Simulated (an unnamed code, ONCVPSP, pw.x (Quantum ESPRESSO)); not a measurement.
From atom to crystal: ONCV potential for Cu (Z = 29)

```json
{
  "Element": "copper (Cu)",
  "Generator": "ONCVPSP 4.0.1.1 (patched build)",
  "Type": "optimised norm-conserving Vanderbilt (ONCV)",
  "Functional": "PBE",
  "Relativity": "scalar-relativistic",
  "Frozen core": "[Ne]",
  "Valence charge": "19",
  "Reference configuration": "3s2 3p6 3d10 4s1",
  "Partial waves": "3s+4s: rc 1.30 bohr, ncon 5, nbas 8, qcut 10.5 1/bohr, 2 projectors; 3p: rc 1.00 bohr, ncon 4, nbas 8, qcut 14.6 1/bohr, 2 projectors, debl 3.5 Ha; 3d: rc 1.50 bohr, ncon 4, nbas 9, qcut 9.9 1/bohr, 2 projectors, debl 2.2 Ha",
  "Local potential": "polynomial inside 0.65 bohr (lpopt 5, dvloc0 -1 Ha)",
  "Core correction": "Teter function, fcfact 4, rcfact 1.45"
}
```

Atomic tests: cutoffs needed: 45 Ha and 52 Ha (the cutoffs (Ha) at which the residual kinetic energy of the hardest occupied pseudo-wave falls to 1 and 0.1 mHa per electron); ghost test: no bound ghost flagged; no localised positive-energy state flagged; configuration tests: 1 of 4 tests not solved or not reliable.

Crystal test: fcc Cu in pw.x 7.5, no spin, 15³ k-points, Fermi–Dirac smearing 0.01 Ry, cutoffs 120/480 Ry. The reference is all-electron LAPW (unnamed code) with the same functional, mesh and smearing; V0 and B0 come from Birch–Murnaghan fits to the pressures at five volumes. Errors are pseudo minus all-electron; Δ is the rms difference of the E(V) curves that follow from these fits, minima aligned, over ±6 % about the mean V0. Mesh and smearing are coarse, so the numbers serve the comparison and aren't converged zero-temperature values; the lattice is a test structure that the element need not adopt.

| V (Å³/atom) | P all-electron (GPa) | P pseudo (GPa) |
| --- | --- | --- |
| 11.403 | 7.47 | 12.03 |
| 11.703 | 3.14 | 7.18 |
| 12.003 | -0.58 | 2.71 |
| 12.303 | -3.78 | -1.29 |
| 12.603 | -6.53 | -4.80 |

All-electron: a0 = 3.629 Å (V0 = 11.95 Å³/atom), B0 = 140.8 GPa.

Pseudopotential: mean pressure error (GPa): +3.22; a0 (Å): 3.655; a0 error (%): +0.70; B0 error (%): +12.5; Δ (meV/atom): 8.3. This is a poor potential for the solid. Atomic configuration tests: 1 of 4 tests not solved or not reliable.

Problem. At the middle volume, how do free energy and pressure move when the wave cutoff is lowered (ecutrho kept at four times it)?

Solution.

| cutoff (Ry) | shift of F (meV/atom) | shift of P (GPa) |
| --- | --- | --- |
| 54 | +33505.4 | -1708.74 |
| 72 | +3618.3 | -330.36 |
| 96 | +71.8 | -10.49 |

The run at the middle volume (120 k-points, 10 iterations) took about 41 s on one core of a shared host (AMD EPYC 7R32, 96 threads, 187 GiB, load 10).
